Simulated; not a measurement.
Computed with DFT PBE, scalar-relativistic, plane waves, PAW. Cutoff 420 eV, Γ-centred meshes of about 0.25 Å⁻¹ or finer for metals and 0.3 Å⁻¹ for insulators (2π included), Gaussian smearing. No spin polarisation.

A search over trial structures of ScTl2PtN3 gave this relaxed cell.

```
Sc Tl Pt N
1.0
     2.84442   -1.64210    0.00000
     2.84442    1.64210    0.00000
    -0.22888    0.00000   12.44387
Sc Tl Pt N
1 2 1 3
Direct
  0.04916 0.04916 0.60563
  0.03989 0.03989 0.14369
  0.72507 0.72507 0.83290
  0.37453 0.37453 0.40760
  0.38579 0.38579 0.68693
  0.71129 0.71129 0.48997
  0.03823 0.03823 0.33328
```

Problem. Does it survive phonon and random-displacement tests?

Solution. As far as tested, yes. The phonons at Γ show no imaginary mode. (Phonon run: 12×12×4 k mesh, Gaussian smearing of 0.10 eV.) After random moves of the atoms it relaxes back. Other q points weren't tested. The optical modes at Γ run from 14 to 551 cm⁻¹. Around Sc lie 3 N at 2.15 Å, 3 N at 2.38 Å, 3 Pt at 3.11 Å, 6 Sc at 3.28 Å, 1 N at 3.39 Å and 3 Tl at 3.40–3.41 Å; Tl on its first site has 1 N at 2.36 Å; around Pt lie 6 N at 2.11–2.16 Å and 3 Sc at 3.11 Å; around N on its first site lie 3 Sc at 2.15 Å and 3 Tl at 2.63 Å; 3 more sites not described.

No dispersion correction is applied, so the spacing and binding between layers, chains or molecules are poorly described. These runs have no spin–orbit coupling, which can matter for Pt and Tl. Phonons of metals hang on the k mesh and the smearing.

Wall-clock times, where recorded: PBE cell relaxation (7 atoms), 6.7 min on one thread; PBE phonon run, 8.4 min on 3 threads. They ran on Intel Xeon 6975P-C (Granite Rapids). Launch command of the longer: `dft run input.yaml --threads 3 --pin off --max-ram 7680MiB --backend cpu --events-out ev --progress --plain --runs-dir out`. The times give a sense of scale, and aren't a controlled comparison. The hosts were shared, so the times are rough. The program was a development build.
